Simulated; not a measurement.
Computed with DFT PBE, scalar-relativistic, plane waves, PAW. Settings: cutoff 420 eV, Γ-centred meshes spaced at most about 0.3 Å⁻¹, and about 0.25 Å⁻¹ or finer for metals (2π included), Gaussian smearing. No spin polarisation.

Each guess is relaxed in cell and atoms at zero pressure, on a coarse mesh first where it starts far from rest and then on a converged one. The steps can't lower the symmetry of the start, but it can rise. Energies are static (0 K, no zero-point motion).

Two unrelaxed guesses for Si₅F:

Guess 1.

```
CELL_PARAMETERS angstrom
0.00000 3.49067 3.49067
3.49067 0.00000 3.49067
3.49067 3.49067 0.00000
ATOMIC_POSITIONS crystal
Si 0.12500 0.62500 0.62500
Si 0.62500 0.62500 0.62500
Si 0.62500 0.12500 0.62500
Si 0.62500 0.62500 0.12500
Si 0.25000 0.25000 0.25000
F 0.00000 0.00000 0.00000
```

Guess 2.

```
CELL_PARAMETERS angstrom
4.46504 0.00000 0.00000
-2.23252 3.86683 0.00000
0.00000 0.00000 4.79318
ATOMIC_POSITIONS crystal
Si 0.00000 0.33177 0.00000
Si 0.66823 0.66823 0.00000
Si 0.33177 0.00000 0.00000
Si 0.66667 0.33333 0.50000
Si 0.33333 0.66667 0.50000
F 0.00000 0.00000 0.50000
```

Task: Do they relax into the same structure? If not, which is lower?

Result: No. Guess 2 ends lower, by 97 meV/atom. Guess 1: F-43m at 14.2 Å³/atom → F-43m at 15.1 Å³/atom; Guess 2: P-62m at 13.8 Å³/atom → P-62m at 14.2 Å³/atom. Counting Si atoms around F (those within 1.25 times the shortest such distance or 1.15 times the sum of covalent radii; the shortest distance is added where it is long for a bond), the end of guess 1 has F 16 from 3.0 Å and the end of guess 2 has F 12 from 2.7 Å. The end of guess 1 holds Si–Si bonds in all directions (shortest 2.50 Å); in the end of guess 2 the shortest Si–Si distance is 2.63 Å, near bonding range too. End of guess 1. Conventional cell: a = 7.126 Å. Si on a site of symmetry 3m has 6 Si at 2.50–2.54 Å, 3 F at 2.95 Å and 3 Si at 2.96 Å; Si on a site of symmetry -43m has 12 Si at 2.96 Å and 4 F at 3.09 Å; F has 16 Si at 2.95–3.09 Å (long contacts). End of guess 2. Conventional cell: a = 4.667 Å, c = 4.510 Å. Si on a site of symmetry m2m is surrounded by 10 Si at 2.63–2.84 Å and 2 F at 2.79 Å; Si on a site of symmetry -6 is surrounded by 3 F at 2.69 Å and 9 Si at 2.69–2.72 Å; F is surrounded by 12 Si at 2.69–2.79 Å (long contacts).

Ends held by symmetry can be saddle points. Neither end is the lowest form computed: that has space group Cmm2 (No. 35) and lies 0.31 eV/atom below the better end. Even the lowest of the cells shown lies +0.14 eV/atom against the elements. Some candidate types were left out of the draw beforehand, so a known form may be missing.
